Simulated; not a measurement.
Input

```yaml
crystal:
  lattice:
    - [-3.295054408, 3.3162324002, 1.7534814723]
    - [3.3162324002, -3.295054408, 1.7534814723]
    - [3.2827239985, 3.2827239985, -1.7146939408]
  atoms:
    - { symbol: Bi, position: [0.9994617026, 0.0005382974, 0.0] }
    - { symbol: Bi, position: [0.7505382974, 0.2494617026, 0.5] }
hamiltonian:
  xc: blyp
  pseudopotentials:
    kind: paw
    paw:
      Bi: "pseudopotentials/Bi.paw"
basis:
  ecutwfc: 420
  fft_grid_basis: typed
kpoints:
  mp_grid: { grid: [12, 12, 8], shift: [0, 0, 0] }
magnetization:
  spin_polarized: false
scf:
  occupations: { method: fermi_dirac, width: 0.1 }
  lower_state_search: "off"
output:
  stress: true
```

Terminal output

```
Engine: dft, aarch64-unknown-linux-gnu
Pseudopotentials: kind: paw
Pseudopotential: Bi, paw, valence charge 15, recommended cutoff 420 eV (normal) 
Functional definition: BLYP
  parameter beta = 0.0042
  parameter a = 0.04918
  parameter b = 0.132
  parameter c = 0.2533
  parameter d = 0.349
  exchange = b88_x(beta = beta)
  correlation = lyp_c(a = a, b = b, c = c, d = d)
Crystal: 2 atoms, lattice volume = 76.352 Å³
Basis set: ecut = 420 eV, 1501 PW (Γ), exchange–correlation on 72×72×72 points (8 copies of the dense FFT grid, shifted against one another)
Bands: 19, of which v1, the nominal top of the filled ones, is band 15 counted from 1 (14 counted from 0)
Symmetry: 4 space group operations
Space group: C2/c (ITA 15), of the structure as read, at distance tolerance 4.2e-5 Å
k-points: 320 of 1152
Non-local potential: Bi, projectors of the file, l = 0: 2, l = 1: 2, l = 2: 2, l = 3: 2
PAW form: soft (Blöchl's): semilocal exchange-correlation on the pseudo side does not see the compensation charge
PAW frozen core: Bi, regenerated for the run's functional, and the local potential with it (the file was generated under x = pbe(κ = 0.804, μ = 0.2195149727645171), c = pbe(β = 0.06672455060314922))
PAW one-centre angular grid: Bi, 590 points (default); XC on 64 Gauss nodes
Initial density: superposition of atomic densities (neutral atoms: chi_scale 0, normalization atom), corrected by the library's trained network
Initial wavefunctions: pseudopotential atomic-orbital guess
Functional: x = b88, c = lyp
SCF iter   1: F=—  HF=-24850.448456 eV  |F-HF|=—  |Δ(HF+E_count)|=         —  Δρ=4.55e-3  dr2=1.54e-2  ethr=1.77e-3  ⟨swp⟩=6.2  Hψ=30743  notcnv=0
SCF iter   2: F=—  HF=-24850.445904 eV  |F-HF|=—  |Δ(HF+E_count)|=   2.55e-3  Δρ=2.96e-3  dr2=7.44e-3  ethr=5.14e-5  ⟨swp⟩=1.1  Hψ=8699  notcnv=0
SCF iter   3: F=—  HF=-24850.444932 eV  |F-HF|=—  |Δ(HF+E_count)|=   9.72e-4  Δρ=8.73e-4  dr2=5.44e-4  ethr=2.48e-5  ⟨swp⟩=2.2  Hψ=7883  notcnv=0
SCF iter   4: F=—  HF=-24850.444861 eV  |F-HF|=—  |Δ(HF+E_count)|=   7.09e-5  Δρ=2.26e-4  dr2=7.58e-5  ethr=1.81e-6  ⟨swp⟩=2.0  Hψ=10398  notcnv=0
SCF iter   5: F=—  HF=-24850.444898 eV  |F-HF|=—  |Δ(HF+E_count)|=   3.73e-5  Δρ=1.54e-4  dr2=1.23e-5  ethr=2.53e-7  ⟨swp⟩=3.0  Hψ=11566  notcnv=0
SCF iter   6: F=—  HF=-24850.444896 eV  |F-HF|=—  |Δ(HF+E_count)|=   1.71e-6  Δρ=2.68e-5  dr2=6.06e-7  ethr=4.09e-8  ⟨swp⟩=2.0  Hψ=10742  notcnv=0
SCF iter   7: F=-24850.444897 eV  HF=-24850.444897 eV  |F-HF|=9.29e-9  |Δ(HF+E_count)|=   3.01e-7  Δρ=4.21e-6  dr2=1.19e-8  ethr=3.33e-10  ⟨swp⟩=5.0  Hψ=23629  notcnv=0
SCF 1 converged in 7 iterations: F = -24850.444897 eV  dr2 = 1.19e-8
SCF converged after 7 iterations
Free energy (F): -24850.444897 eV
Harris-Foulkes:  -24850.444897 eV  (|F-HF|=9.29e-9)
Internal energy: -24850.400668 eV  (E = F + TS)
E sigma→0 (E₀):  -24850.422782 eV
Entropy (-TS):   -0.044228 eV (-22.114 meV/atom)
Fermi energy:    9.026191 eV
--- Per-component energies (eV) ---
  E_band       = -236.015093
  E_kinetic    = 603.698176
  E_local      = -3158.526688  (includes V_loc(G=0)·N_el)
  E_nonlocal   = 1111.726154
  E_hartree    = 1026.658998
  E_xc         = -296.829823
  E_vxc        = -281.224868  (∫ρ·V_xc dr)
  E_paw        = -21387.073256  (= ΣΔE_a)
  E_vpaw       = -565.002414  (= ΣTr[D̂ρ^β])
  E_aug_tail   = -0.001027  (compensation charges beyond the density's cutoff)
  E_ewald      = -2749.883435
  E_core_change = -0.169766  (= ΣΔE_core)
  E_smearing   = -0.044228  (= −TS)
  E_closure    = -0.000000  (closes the sum)
  Σ components = -24850.444897   (vs F -24850.444897, Δ=0.00e0)
--- Stress (GPa, compression-positive) ---
       -1.331433       0.106903      -0.062368
        0.106903      -1.331433      -0.062368
       -0.062368      -0.062368      -1.368103
  P = ⅓ Tr σ = -1.3437 GPa (-13.437 kbar)
```

The BLYP equation of state behind this (2 atoms in its input) took 11 s of wall time on 2 threads of Arm Neoverse V1. The host was shared, and the program was a development build.
